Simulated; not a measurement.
**Structure search for Mg2CdTe3**

All numbers below come from DFT PBE, scalar-relativistic, plane waves, PAW. All cells share a 420 eV cutoff and Γ-centred k meshes spaced at most about 0.3 Å⁻¹ (about 0.25 or finer for metals, 2π included). No spin polarisation.

Formation energies are uncorrected and refer to the elements' standard structures at the same level.

Temperature and zero-point effects are left out. The comparison covers the computed candidates alone. The k mesh leaves some 4 meV/atom of noise in the energy of each metallic cell. Spin–orbit coupling, which can matter for Te, is left out. Kohn–Sham gaps at this level usually fall short of measured ones. The missing spin–orbit coupling can work the other way here. The reference form of Te is held partly by dispersion forces, which this level lacks.

Invented guesses were relaxed alike, and ends that match in structure were merged. ΔE counts from the first row. Coordination counts Te atoms around Cd and Mg (those within 1.25 times the shortest such distance or 1.15 times the sum of covalent radii). The ends were matched against large subsets of the Crystallography Open Database and the Materials Project, so a missing match doesn't prove that a structure is unreported.

| # | reached from | type and space group | atoms | Å³/atom | coordination | ΔE (meV/atom) | gap on mesh (eV) | in databases |
| --- | --- | --- | --- | --- | --- | --- | --- | --- |
| 1 | Mg and Cd ordered on nickel arsenide sites | P6_3/mmc (No. 194) | 12 | 27.5 | Mg 6, Cd 6 | 0 | 0.27 | no match |
| 2 | Mg and Cd ordered on nickel arsenide sites | P-31m (No. 162) | 12 | 27.6 | Mg 6, Cd 6 | 1 | 0.12 | no match |
| 3 | Mg and Cd ordered on nickel arsenide sites | P6_3/mcm (No. 193) | 12 | 27.6 | Mg 6, Cd 6 | 3 | 0.00 | no match |

The first two are tied within the noise. The first: Space group P6_3/mmc (No. 194), hexagonal, a = 4.281 Å, c = 20.816 Å. Around Mg lie 6 Te at 2.99–3.01 Å, 1 Mg at 3.43 Å and 1 Cd at 3.49 Å; Cd has 6 Te at 3.06 Å and 2 Mg at 3.49 Å; Te on a site of symmetry 3m is surrounded by 3 Mg at 2.99 Å and 3 Cd at 3.06 Å; around Te on a site of symmetry -6m2 lie 6 Mg at 3.01 Å. Its energy over the elements is −0.634 eV/atom. A negative formation energy is needed for stability but isn't enough: competing phases decide. An observed structure of this formula, if there is one, may be missing.

```yaml
crystal:
  lattice:
    - [4.28066, 0.00000, 0.00000]
    - [-2.14033, 3.70716, 0.00000]
    - [0.00000, 0.00000, 20.81584]
  atoms:
    - { symbol: Mg, position: [0.00000, 0.00000, 0.33250] }
    - { symbol: Mg, position: [0.00000, 0.00000, 0.66750] }
    - { symbol: Mg, position: [0.00000, 0.00000, 0.83250] }
    - { symbol: Mg, position: [0.00000, 0.00000, 0.16750] }
    - { symbol: Cd, position: [0.00000, 0.00000, 0.00000] }
    - { symbol: Cd, position: [0.00000, 0.00000, 0.50000] }
    - { symbol: Te, position: [0.33333, 0.66667, 0.91350] }
    - { symbol: Te, position: [0.33333, 0.66667, 0.25000] }
    - { symbol: Te, position: [0.33333, 0.66667, 0.58650] }
    - { symbol: Te, position: [0.66667, 0.33333, 0.08650] }
    - { symbol: Te, position: [0.66667, 0.33333, 0.41350] }
    - { symbol: Te, position: [0.66667, 0.33333, 0.75000] }
```

The second: Space group P-31m (No. 162), trigonal, a = 7.420 Å, c = 6.935 Å. Mg on a site of symmetry -3m is surrounded by 6 Te at 3.02 Å and 2 Mg at 3.47 Å; Mg on a second site of symmetry -3m is surrounded by 6 Te at 2.98 Å and 2 Mg at 3.47 Å; Cd has 6 Te at 3.05 Å and 2 Mg at 3.47 Å; around Te lie 4 Mg at 2.98–3.02 Å and 2 Cd at 3.05 Å; 1 more site not described. Counting Te atoms around Cd and Mg, the first and the second both have Mg 6, Cd 6. Cells relaxed within their symmetry can be saddle points.
